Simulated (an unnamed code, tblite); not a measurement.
CaIF: GFN1-xTB, run from Python

These are simulated results from tblite 0.8.0, not measurements. The cell was built from a prototype and was relaxed with r2SCAN in plane waves (unnamed code). It may be hypothetical. It is a single sheet, repeated along a and b, with vacuum along c. All runs are without spin polarisation.

The sheet's in-plane cell has a = 3.883 Å, b = 3.883 Å (γ = 120.0°), and its outermost atoms lie 3.10 Å apart along the normal. Around Ca lie 3 F at 2.44 Å and 3 I at 3.10 Å; around F lie 3 Ca at 2.44 Å and 1 I at 3.10 Å; around I lie 3 Ca at 3.10 Å and 1 F at 3.10 Å.

tblite solves periodic systems at the zone centre alone, so the script builds a cluster of 3×3×1 conventional cells (27 atoms), which folds in a coarse mesh of k points.

Input script:

```python
import json
from ase import Atoms
from ase.build import make_supercell
from ase.units import Bohr, GPa, Hartree
from tblite.interface import Calculator

atoms = Atoms(['Ca', 'F', 'I'],
              cell=[[3.883278, 0.0, 0.0], [-1.941639, 3.363017, -0.0], [0.0, -0.0, 30.516792]],
              scaled_positions=[[0.333333, 0.666667, 0.307622], [0.666667, 0.333333, 0.339437], [0.666667, 0.333333, 0.2377]],
              pbc=True)
cluster = make_supercell(atoms, [[3, 0, 0], [0, 3, 0], [0, 0, 1]])
calc = Calculator('GFN1-xTB', cluster.numbers, cluster.positions / Bohr, lattice=cluster.cell[:] / Bohr, periodic=cluster.pbc)
calc.set('temperature', 0.02 / Hartree)
calc.set('max-iter', 150)
res = calc.singlepoint()
levels = res.get('orbital-energies') * Hartree
nv = round(res.get('orbital-occupations').sum() / 2)
cells = len(cluster) // len(atoms)
out = {'energy_per_cell': res.get('energy') * Hartree / cells, 'homo': levels[nv - 1], 'lumo': levels[nv],
       'stress': (-res.get('virial') * Hartree / cluster.get_volume() / GPa).tolist(), 'charges': res.get('charges')[:len(atoms)].tolist(), 'electrons': 2 * nv / cells}
json.dump(out, open('results.json', 'w'))
for key, value in out.items():
    print(key, value)
```

Command: `python run.py`.

Output:

```
------------------------------------------------------------
  cycle        total energy    energy error   density error
------------------------------------------------------------
      1     -87.15380332960  -8.7139876E+01   7.6048796E-01
      2     -88.29323853458  -1.1394352E+00   4.0316489E-01
      3     -87.67170782302   6.2153071E-01   2.9211989E-01
      4     -88.52732223566  -8.5561441E-01   1.4137039E-01
      5     -88.72245617240  -1.9513394E-01   6.7238297E-02
      6     -88.75880642680  -3.6350254E-02   3.9121594E-02
      7     -88.77256198453  -1.3755558E-02   9.1715303E-03
      8     -88.77371493382  -1.1529493E-03   2.1747982E-03
      9     -88.77376447962  -4.9545804E-05   7.5296389E-04
     10     -88.77377196001  -7.4803901E-06   1.2108715E-04
     11     -88.77377212966  -1.6964499E-07   1.1487071E-05
------------------------------------------------------------

energy_per_cell -268.4063758065965
homo -9.941196838270994
lumo -7.877987150992396
stress [[0.40877606784819137, -0.00021609472529246455, 6.237631579619308e-06], [-0.00021609472529250477, 0.40852779169911974, -3.7889715692680514e-06], [6.237631579623255e-06, -3.7889715692549524e-06, -0.049345166526720836]]
charges [0.5886127761714122, -0.4431102504039217, -0.14549962001193656]
electrons 16.0
```

The cycle table is in hartree for the whole cluster, and the lines after it are in eV (the energy for one cell). The printed stress is in GPa and positive in compression, and the pressure is its mean diagonal, here averaged over the vacuum too.

GFN1-xTB gives a gap of 2.06 eV. On the same cell, plane-wave PBE (unnamed code, 12×12×1 k points and the special points) gives a gap of 2.13 eV and r2SCAN a gap of 2.54 eV; on shared hosts these took about 23 and 55 core-seconds on the 3-atom cell. Spin-orbit coupling, left out in all these runs, can cut or reorder the gap by tenths of an eV, up to about 1 eV with Pb or Bi. xTB was fitted to molecules, so gaps, charges and pressures of solids can be far off, and the gap also depends on the size of the cluster.

xTB was fitted mostly to molecules, and a small cluster samples few k points, so gaps, pressures and kinks along a curve can be far from a solid's.

Spin-orbit coupling is left out, which matters wherever the heavy atoms make up the band edges.
